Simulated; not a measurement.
Two free-standing sheets computed with a PAW code: CrSi2As4 (MoSi2N4-type monolayer, relaxed with r2SCAN, a = 3.559 Å); HgF2 (2H monolayer, relaxed with r2SCAN, a = 3.373 Å). Levels count from the vacuum; they are Kohn-Sham or hybrid levels of free sheets, without interface dipoles, strain from stacking or quasiparticle shifts. The cells were built from prototypes, so some may not be known phases; spin polarisation is off.

| level | CrSi2As4 valence top (eV) | CrSi2As4 conduction bottom (eV) | HgF2 valence top (eV) | HgF2 conduction bottom (eV) |
| --- | --- | --- | --- | --- |
| PBE | -4.89 | -4.64 | -9.20 | -7.77 |
| r2SCAN | -5.09 | -4.79 | -9.69 | -7.87 |
| HSE06 | -5.32 | -4.84 | -10.72 | -7.61 |
| PBE0 | -5.62 | -4.56 | -11.13 | -7.26 |

**Work out the band offsets of the pair with HSE06.** Valence offset: -5.32 − (-10.72) = 5.40 eV, with CrSi2As4 on top. Conduction offset: |-4.84 − (-7.61)| = 2.77 eV, with HgF2 lower.

**Which type of alignment is that, and where do carriers collect?** Type III: the conduction bottom of HgF2 lies 2.29 eV below the valence top of CrSi2As4, so charge would flow and shift the levels. All levels in the table give this type.

**What is the lattice mismatch?** (3.373 − 3.559)/3.559 = -5.2 %, so a stack forms a moiré pattern or strains both layers.

**Do the edges of HgF2 straddle the water redox levels at pH 0, −4.44 and −5.67 eV?** The conduction bottom, -7.61 eV, lies 3.17 eV below H⁺/H₂, and the valence top, -10.72 eV, 5.05 eV below O₂/H₂O: no.

Where an edge lies off the special points, it is a point of the mesh or the k point where a search put PBE's edge or least direct gap, reused for the other functionals, whose own edges may lie a little apart; PBE's own value is read along its path and can be a few hundredths of an eV high.

The meshes of the hybrids are coarse, so their gaps aren't converged to the digits shown.

For some runs the program warns that the potential is rough where the density is thin, which bears on empty states near the vacuum.

Timing: 12 timed runs behind this (inputs of 3 to 7 atoms) took 6.1 s to 9.3 min of wall time each (median 18 s), on 2 to 4 threads of AMD EPYC 7R13 (Zen 3) or Intel Xeon 6975P-C (Granite Rapids), plus one NVIDIA H100 GPU for 4 of the runs. For example: PBE band structure (2 runs), 6.1 to 10 s each on 2 to 4 threads; PBE0 single point (2 runs), 19 s to 9.3 min each on 2 to 4 threads, plus one NVIDIA H100 GPU for one of the runs. Each time covers all that its run computed. The hosts were shared, and the program was a development build.
